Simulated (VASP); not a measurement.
**BaF2 in VASP 6.6.1, single-point calculation**

INCAR

```
PREC = Accurate
LASPH = .TRUE.
ISIF = 2
ENCUT = 600
IBRION = -1
NSW = 0
EDIFF = 1E-7
SIGMA = 0.02
GGA = PE
LWAVE = .FALSE.
ISMEAR = -1
NELM = 120
NBANDS = 19
LREAL = .FALSE.
LCHARG = .FALSE.
```

KPOINTS

```
KPOINTS created by Atomic Simulation Environment
0
Gamma
8 8 8
0 0 0
```

POSCAR

```
Ba F
 1.0000000000000000
     0.0000000000000000    3.0971637719783525    3.0971637719783525
     3.0971637719783525    0.0000000000000000    3.0971637719783525
     3.0971637719783525    3.0971637719783525    0.0000000000000000
 Ba  F
   1   2
Cartesian
  0.0000000000000000 -0.0000000000000000 -0.0000000000000000
  1.5485818859891760  1.5485818859891760  1.5485818859891760
  4.6457456579675283  4.6457456579675283  4.6457456579675283
```

The recommended PBE PAW datasets give the neutral cell 24 valence electrons.

Command

```
mpirun -np 1 vasp_std
```

OSZICAR

```
N       E                     dE             d eps       ncg     rms          rms(c)
DAV:   1     0.158365571002E+03    0.15837E+03   -0.14209E+04  1102   0.132E+03
DAV:   2    -0.108153401020E+02   -0.16918E+03   -0.16385E+03  1402   0.273E+02
DAV:   3    -0.187472958480E+02   -0.79320E+01   -0.79019E+01  1364   0.600E+01
DAV:   4    -0.188712135122E+02   -0.12392E+00   -0.12378E+00  1384   0.725E+00
DAV:   5    -0.188742089364E+02   -0.29954E-02   -0.29952E-02  1262   0.855E-01    0.857E+00
DAV:   6    -0.170899411369E+02    0.17843E+01   -0.75529E+00  1150   0.214E+01    0.425E+00
DAV:   7    -0.170829080138E+02    0.70331E-02   -0.28340E-01  1228   0.408E+00    0.221E+00
DAV:   8    -0.171007037779E+02   -0.17796E-01   -0.64913E-02  1122   0.274E+00    0.310E-01
DAV:   9    -0.171068536307E+02   -0.61499E-02   -0.11527E-02  1205   0.765E-01    0.139E-01
DAV:  10    -0.171098928471E+02   -0.30392E-02   -0.32982E-03  1172   0.387E-01    0.394E-02
DAV:  11    -0.171098849063E+02    0.79408E-05   -0.20138E-04  1272   0.112E-01    0.222E-02
DAV:  12    -0.171099042024E+02   -0.19296E-04   -0.54605E-05  1147   0.521E-02    0.337E-03
DAV:  13    -0.171099046774E+02   -0.47499E-06   -0.67278E-07  1242   0.660E-03    0.164E-03
DAV:  14    -0.171099052811E+02   -0.60367E-06   -0.28769E-07  1176   0.405E-03    0.374E-04
DAV:  15    -0.171099052972E+02   -0.16106E-07   -0.20478E-08   968   0.111E-03
   1 F= -.17109905E+02 E0= -.17109905E+02  d E =-.100167E-10
```

From OUTCAR

```
k-points           NKPTS =     29   k-points in BZ     NKDIM =     29   number of bands    NBANDS=     19

   NELECT =      24.0000    total number of electrons

   dimension x,y,z NGX =    36 NGY =   36 NGZ =   36
   dimension x,y,z NGXF=    72 NGYF=   72 NGZF=   72

  energy-cutoff  :      600.00
  volume of cell :       59.42
      direct lattice vectors                 reciprocal lattice vectors
     0.000000000  3.097163772  3.097163772    -0.161438024  0.161438024  0.161438024
     3.097163772  0.000000000  3.097163772     0.161438024 -0.161438024  0.161438024
     3.097163772  3.097163772  0.000000000     0.161438024  0.161438024 -0.161438024

 k-points in reciprocal lattice and weights: KPOINTS created by Atomic Simulation Env
   0.00000000  0.00000000  0.00000000       0.002
   0.12500000  0.00000000  0.00000000       0.016
   0.25000000  0.00000000  0.00000000       0.016
   0.37500000  0.00000000  0.00000000       0.016
   0.50000000  0.00000000  0.00000000       0.008
   0.12500000  0.12500000  0.00000000       0.012
   0.25000000  0.12500000  0.00000000       0.047
   0.37500000  0.12500000  0.00000000       0.047
   ...

 E-fermi :  -1.6044

 k-point     1 :       0.0000    0.0000    0.0000
  band No.  band energies     occupation
      1     -25.1528      2.00000
      2     -20.9986      2.00000
      3     -20.9463      2.00000
      4      -9.9862      2.00000
      5      -9.9862      2.00000
      6      -9.9862      2.00000
      7      -3.5644      2.00000
      8      -3.5644      2.00000
      9      -3.5644      2.00000
     10      -2.1404      2.00000
     11      -2.1404      2.00000
     12      -2.1404      2.00000
     13       4.7154      0.00000
     14       7.1296      0.00000
     15       7.1296      0.00000
     16       9.3472      0.00000
     17       9.3472      0.00000
     18       9.3472      0.00000
     19      13.4026      0.00000

 k-point     2 :       0.1250    0.0000    0.0000
  band No.  band energies     occupation
      1     -25.1230      2.00000
      2     -21.0143      2.00000
      3     -20.9833      2.00000
      4     -10.0147      2.00000
      5     -10.0107      2.00000
      6     -10.0107      2.00000
      7      -3.4979      2.00000
      8      -3.4979      2.00000
      9      -3.3996      2.00000
     10      -2.2507      2.00000
     11      -2.1622      2.00000
     12      -2.1622      2.00000
     13       5.0685      0.00000
     14       7.1202      0.00000
     15       7.1202      0.00000
     16       9.1586      0.00000
     17       9.3607      0.00000
     18       9.3607      0.00000
     19      12.7337      0.00000

 k-point     3 :       0.2500    0.0000    0.0000
  band No.  band energies     occupation
      1     -25.0485      2.00000
      2     -21.0936      2.00000
      3     -21.0339      2.00000
      4     -10.0764      2.00000
      5     -10.0683      2.00000
      6     -10.0683      2.00000
      7      -3.3444      2.00000
      8      -3.3444      2.00000
      9      -2.9988      2.00000
     10      -2.4766      2.00000
     11      -2.2052      2.00000
     12      -2.2052      2.00000
     13       5.8796      0.00000
     14       7.1108      0.00000
     15       7.1108      0.00000
     16       8.7407      0.00000
     17       9.4104      0.00000
     18       9.4104      0.00000
     19      11.7209      0.00000

 ...

  Total        0.9130349      0.9130349      0.9130349     -0.0000000      0.0000000      0.0000000
  in kB       24.6192854     24.6192854     24.6192854     -0.0000000      0.0000000      0.0000000
  external PRESSURE =      24.6192854 kB  Pullay stress =       0.0000000 kB

 POSITION                                       TOTAL-FORCE (eV/Angst)
 -----------------------------------------------------------------------------------
      0.00000      0.00000      0.00000        -0.000000     -0.000000     -0.000000
      1.54858      1.54858      1.54858        -0.000000      0.000000      0.000000
      4.64575      4.64575      4.64575         0.000000     -0.000000     -0.000000
 -----------------------------------------------------------------------------------
    total drift:                                0.000000      0.000000      0.000000

  FREE ENERGIE OF THE ION-ELECTRON SYSTEM (eV)
  ---------------------------------------------------
  free  energy   TOTEN  =       -17.1099052972 eV

  energy  without entropy=      -17.1099052972  energy(sigma->0) =      -17.10990530
```

It converged. Results: gap between bands v and c on the k mesh 6.78 eV; least direct gap on the k mesh 6.86 eV; pressure 2.5 GPa. Band v is the last that the valence electrons fill when counted band by band, and c is the next.

On sound settings PBE gives a gap of 6.77 eV on its mesh and a pressure of 2.5 GPa for the intended cell.

The run took about 32 s on one core of a shared host (Intel Xeon Platinum 8488C) and held 0.21 GiB at most.
